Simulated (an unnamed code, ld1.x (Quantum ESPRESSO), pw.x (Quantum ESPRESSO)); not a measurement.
**From atom to crystal: RRKJ potential for vanadium (V)**

V, norm-conserving RRKJ (Kleinman–Bylander form), made with ld1.x (Quantum ESPRESSO) 7.5 (PBE, scalar-relativistic). Core [Ar], reference 3d3 4s2 4p0. Waves: 4p (bound, empty): rc 3.00 bohr; 3d (bound): rc 1.50 bohr; 4s (bound): rc 2.40 bohr. Local part: the s channel. Core correction: a·sin(br)/r model core inside 1.05 bohr. rho0 = 0.02.

Atomic tests: cutoffs needed: 70 Ry and 80 Ry (the cutoffs (Ry, on a coarse ladder) from which the occupation-weighted sum of valence levels, in a spherical-Bessel basis at the reference potential, stays within 10 and 1 mRy of its value at 400 Ry); ghost test: no extra level below or beside the all-electron valence levels (p, d, s, f tested) (spherical-Bessel basis up to 400 Ry, 20 bohr box); configuration tests: 1 of 7 tests not solved or not reliable.

Crystal test: sc V in pw.x 7.5, no spin, 13³ k-points, Fermi–Dirac smearing 0.01 Ry, cutoffs 100/400 Ry. The reference is all-electron LAPW (unnamed code) with the same functional, mesh and smearing; V0 and B0 come from Birch–Murnaghan fits to the pressures at five volumes. Errors are pseudo minus all-electron; Δ is the rms difference of the E(V) curves that follow from these fits, minima aligned, over ±6 % about the mean V0. Mesh and smearing are coarse, so the numbers serve the comparison and aren't converged zero-temperature values; the lattice is a test structure that the element need not adopt.

| V (Å³/atom) | P all-electron (GPa) | P pseudo (GPa) |
| --- | --- | --- |
| 13.854 | 8.87 | 22.48 |
| 14.218 | 4.70 | 17.24 |
| 14.583 | 1.01 | 12.57 |
| 14.948 | -2.25 | 8.40 |
| 15.312 | -5.14 | 4.69 |

All-electron: a0 = 2.449 Å (V0 = 14.69 Å³/atom), B0 = 134.7 GPa.

Pseudopotential: mean pressure error (GPa): +11.64. The pressure does not cross zero within the volumes sampled, so no fit is given. The largest radius (3.00 bohr) exceeds half the bond length (2.31 bohr), so the spheres overlap, which is one possible source of error among others. This is a poor potential for the solid. Atomic configuration tests: 1 of 7 tests not solved or not reliable.

**Question.** At the middle volume, how do free energy and pressure move when the wave cutoff is lowered (ecutrho kept at four times it)?

**Answer.**

| cutoff (Ry) | shift of F (meV/atom) | shift of P (GPa) |
| --- | --- | --- |
| 45 | +5723.3 | -232.35 |
| 60 | +474.0 | -40.16 |
| 80 | +4.4 | +0.16 |

The run at the middle volume (84 k-points, 6 iterations) took about 7.6 s on one core of a shared host (Neoverse-V2, 96 threads, 742 GiB, load 29).
